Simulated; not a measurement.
Theory: DFT PBE, scalar-relativistic, plane waves, PAW, and for the lanthanide a 4f-in-core norm-conserving potential. All cells share a 630 eV cutoff and Γ-centred k meshes spaced at most about 0.3 Å⁻¹ (about 0.25 or finer for metals, 2π included). No spin polarisation.

Each guess is relaxed in cell and atoms at zero pressure, on a coarse mesh first where it starts far from rest and then on a converged one. The steps can't lower the symmetry of the start, but it can rise. Energies are static (0 K, no zero-point motion).

Two unrelaxed guesses for DyTe2As3:

A.

```xyz
6
Lattice="3.2027 1.8491 4.7757 -3.2027 1.8491 4.7757 0.0000 -3.6981 4.7757" Properties=species:S:1:pos:R:3 pbc="T T T"
Dy    0.0000    0.0000    0.0000
Te    0.0000    0.0000    8.9840
Te    0.0000    0.0000    5.3430
As   -1.6013    0.9245    2.3878
As    1.6013    0.9245    2.3878
As    0.0000   -1.8491    2.3878
```

B.

```xyz
6
Lattice="6.8324 0.0000 0.0000 -3.4162 5.9170 0.0000 0.0000 0.0000 3.9098" Properties=species:S:1:pos:R:3 pbc="T T T"
Dy    0.0000    0.0000    0.0000
Te    0.0000    3.9447    0.0000
Te    3.4162    1.9723    0.0000
As    3.4162    0.0000    1.9549
As    1.7081    2.9585    1.9549
As   -1.7081    2.9585    1.9549
```

Question: Where do they end, and which end is lower?

Answer: A ends lower, by 270 meV/atom. A: R-3m at 28.3 Å³/atom → R-3m at 26.0 Å³/atom; B: P6/mmm at 26.3 Å³/atom → P6/mmm at 25.5 Å³/atom. The shortest distance is 2.90 Å (Te–As) in the end of A and 2.80 Å (As–As) in the end of B. End of A. Conventional cell: a = 5.984 Å, c = 15.067 Å. Dy is surrounded by 6 As at 3.05 Å and 6 Te at 3.46 Å; around Te lie 3 As at 2.90 Å, 3 Dy at 3.46 Å and 3 Te at 3.47 Å; As is surrounded by 2 Te at 2.90 Å, 4 As at 2.99 Å and 2 Dy at 3.05 Å. End of B. Conventional cell: a = 5.608 Å, c = 5.617 Å. Dy is surrounded by 6 Te at 3.24 Å; Te has 3 Dy at 3.24 Å, 3 Te at 3.24 Å and 6 As at 3.24 Å; As is surrounded by 4 As at 2.80 Å and 4 Te at 3.24 Å.

Ends held by symmetry can be saddle points. These runs have no spin–orbit coupling, which can matter for Te.

The lanthanide is trivalent by construction, without f bands, f moments or other valences.
